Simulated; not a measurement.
Theory: DFT PBE, scalar-relativistic, plane waves, PAW. Settings: cutoff 420 eV, Γ-centred meshes spaced at most about 0.3 Å⁻¹, and about 0.25 Å⁻¹ or finer for metals (2π included), Gaussian smearing. No spin polarisation in the final relaxations.

These are static total energies at zero pressure.

Two relaxed structures of Zn₂CdSe₃:

A.

```xyz
6
Lattice="3.4712 -5.7936 0.0000 3.4712 5.7936 0.0000 0.0000 0.0000 3.7172" Properties=species:S:1:pos:R:3 pbc="T T T"
Zn    1.7356   -2.8968    1.8586
Zn    1.7356    2.8968    1.8586
Cd    0.0000    0.0000    0.0000
Se    3.4712   -3.2968    0.0000
Se    3.4712    3.2968    0.0000
Se    3.4712    0.0000    1.8586
```

B.

```xyz
6
Lattice="-2.7210 2.7210 5.2143 2.7210 -2.7210 5.2143 2.7210 2.7210 -5.2143" Properties=species:S:1:pos:R:3 pbc="T T T"
Zn    0.0000    2.7210    0.0000
Zn    2.7210    0.0000    0.0000
Cd    0.0000    0.0000    0.0000
Se    0.0000    0.0000    7.8815
Se    0.0000    0.0000    2.5471
Se    0.0000    0.0000    5.2143
```

Question: Which would you expect to be lower, and how large is the difference?

Answer: A is lower, by 0.37 eV/atom. A has space group Cmmm (No. 65), 24.9 Å³/atom and no gap on its mesh; B has space group I4/mmm (No. 139), 25.7 Å³/atom and no gap. Counting Se atoms around Cd and Zn (those within 1.25 times the shortest such distance or 1.15 times the sum of covalent radii, 1.27 where that leaves under three), A has Zn 4, Cd 2 and B has Zn 2, Cd 2. The denser one is the lower, and pressure would at first widen the difference. Both come from invented guesses. A third cell relaxed alike, in Cmmm, lies 0.33 eV/atom below the lower of the two.

A magnetic state wasn't ruled out in cells without spin, among them I4/mmm. Cells relaxed within their symmetry can be saddle points.

Timing: 3 of the runs behind this (PBE cell relaxation; inputs of 6 atoms) took 2.4 to 6.4 min of wall time each, on one thread of Arm Neoverse V1. Launch command: `dft run input.yaml --threads 1 --pin off --max-ram 2560MiB --backend cpu --events-out ev --progress --plain --runs-dir out`. The hosts were shared with other jobs. The program was a development build.
